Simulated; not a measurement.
input.yaml

```yaml
crystal:
  lattice:
    - [2.2541598447, 0.0, 0.0]
    - [0.0, 2.2541598447, 0.0]
    - [0.0, 0.0, 2.2541598447]
  atoms:
    - { symbol: Cr, position: [0.0, 0.0, 0.0] }
hamiltonian:
  xc: revpbe
  pseudopotentials:
    kind: paw
    paw:
      Cr: "pseudopotentials/Cr.paw"
basis:
  ecutwfc: 420
  fft_grid_basis: typed
kpoints:
  mp_grid: { grid: [15, 15, 15], shift: [0, 0, 0] }
magnetization:
  spin_polarized: false
scf:
  occupations: { method: fermi_dirac, width: 0.1 }
  lower_state_search: "off"
output:
  stress: true
```

Output

```
Engine: dft, aarch64-unknown-linux-gnu
Pseudopotentials: kind: paw
Pseudopotential: Cr, paw, valence charge 14, recommended cutoff 420 eV (normal) 
Functional definition: revPBE
  parameter kappa = 1.245
  parameter beta = 0.06672455060314922
  exchange = pbe_x(kappa = kappa, mu = beta*pi^2/3)
  correlation = pbe_c(beta = beta)
Crystal: 1 atoms, lattice volume = 11.454 Å³
Basis set: ecut = 420 eV, 251 PW (Γ)
Bands: 11, of which v1, the nominal top of the filled ones, is band 7 counted from 1 (6 counted from 0)
Symmetry: 48 space group operations
Space group: Pm-3m (ITA 221), of the structure as read, at distance tolerance 2.3e-5 Å
k-points: 120 of 3375
Non-local potential: Cr, projectors of the file, l = 0: 3, l = 1: 2, l = 2: 3, l = 3: 1
PAW form: soft (Blöchl's): semilocal exchange-correlation on the pseudo side does not see the compensation charge
PAW frozen core: Cr, regenerated for the run's functional, and the local potential with it (the file was generated under x = pbe(κ = 0.804, μ = 0.2195149727645171), c = pbe(β = 0.06672455060314922))
PAW one-centre angular grid: Cr, 590 points (default); XC on 64 Gauss nodes
Initial density: superposition of atomic densities (neutral atoms: chi_scale 0, normalization atom), corrected by the library's trained network
Initial wavefunctions: pseudopotential atomic-orbital guess
Functional: x = revpbe(κ = 1.245, μ = 0.2195149727645171), c = pbe(β = 0.06672455060314922)
SCF iter   1: F=—  HF=-3379.796689 eV  |F-HF|=—  |Δ(HF+E_count)|=         —  Δρ=6.77e-3  dr2=3.51e-3  ethr=1.77e-3  ⟨swp⟩=3.9  Hψ=6470  notcnv=0
SCF iter   2: F=—  HF=-3379.796949 eV  |F-HF|=—  |Δ(HF+E_count)|=   2.60e-4  Δρ=3.30e-3  dr2=5.67e-4  ethr=2.51e-5  ⟨swp⟩=1.1  Hψ=2310  notcnv=0
SCF iter   3: F=—  HF=-3379.797268 eV  |F-HF|=—  |Δ(HF+E_count)|=   3.19e-4  Δρ=1.15e-3  dr2=7.73e-5  ethr=4.05e-6  ⟨swp⟩=1.0  Hψ=1327  notcnv=0
SCF iter   4: F=—  HF=-3379.797305 eV  |F-HF|=—  |Δ(HF+E_count)|=   3.74e-5  Δρ=1.45e-4  dr2=1.66e-6  ethr=5.52e-7  ⟨swp⟩=2.0  Hψ=1629  notcnv=0
iter 5 did not close the SCF: its close was put off for the readings that it lacked (scf_convergence_deferred on its scf_iter line)
SCF iter   5: F=-3379.797306 eV  HF=-3379.797306 eV  |F-HF|=2.12e-8  |Δ(HF+E_count)|=   9.82e-7  Δρ=2.23e-5  dr2=4.09e-8  ethr=1.19e-8  ⟨swp⟩=2.0  Hψ=1704  notcnv=0
SCF iter   6: F=-3379.797306 eV  HF=-3379.797306 eV  |F-HF|=4.53e-10  |Δ(HF+E_count)|=   1.07e-9  Δρ=3.21e-6  dr2=8.04e-10  ethr=2.92e-10  ⟨swp⟩=2.0  Hψ=4049  notcnv=0
SCF 1 converged in 6 iterations: F = -3379.797306 eV  dr2 = 8.04e-10
SCF converged after 6 iterations
Free energy (F): -3379.797306 eV
Harris-Foulkes:  -3379.797306 eV  (|F-HF|=4.53e-10)
Internal energy: -3379.750496 eV  (E = F + TS)
E sigma→0 (E₀):  -3379.773901 eV
Entropy (-TS):   -0.046810 eV (-46.810 meV/atom)
Fermi energy:    19.785172 eV
--- Per-component energies (eV) ---
  E_band       = -138.747900
  E_kinetic    = 347.908370
  E_local      = -1238.355941  (includes V_loc(G=0)·N_el)
  E_nonlocal   = 82.133575
  E_hartree    = 546.900972
  E_xc         = -140.522040
  E_vxc        = -179.178139  (∫ρ·V_xc dr)
  E_paw        = -1201.554151  (= ΣΔE_a)
  E_vpaw       = -245.059431  (= ΣTr[D̂ρ^β])
  E_aug_tail   = 0.000391  (compensation charges beyond the density's cutoff)
  E_ewald      = -1776.225247
  E_core_change = -0.036424  (= ΣΔE_core)
  E_smearing   = -0.046810  (= −TS)
  E_closure    = 0.000000  (closes the sum)
  Σ components = -3379.797306   (vs F -3379.797306, Δ=0.00e0)
--- Stress (GPa, compression-positive) ---
       30.566197       0.000000       0.000000
        0.000000      30.566197       0.000000
        0.000000       0.000000      30.566197
  P = ⅓ Tr σ = 30.5662 GPa (305.662 kbar)
```

Time and hardware: the revPBE equation of state behind this took 0.58 s on 2 threads (processor not recorded). The program was a development build.
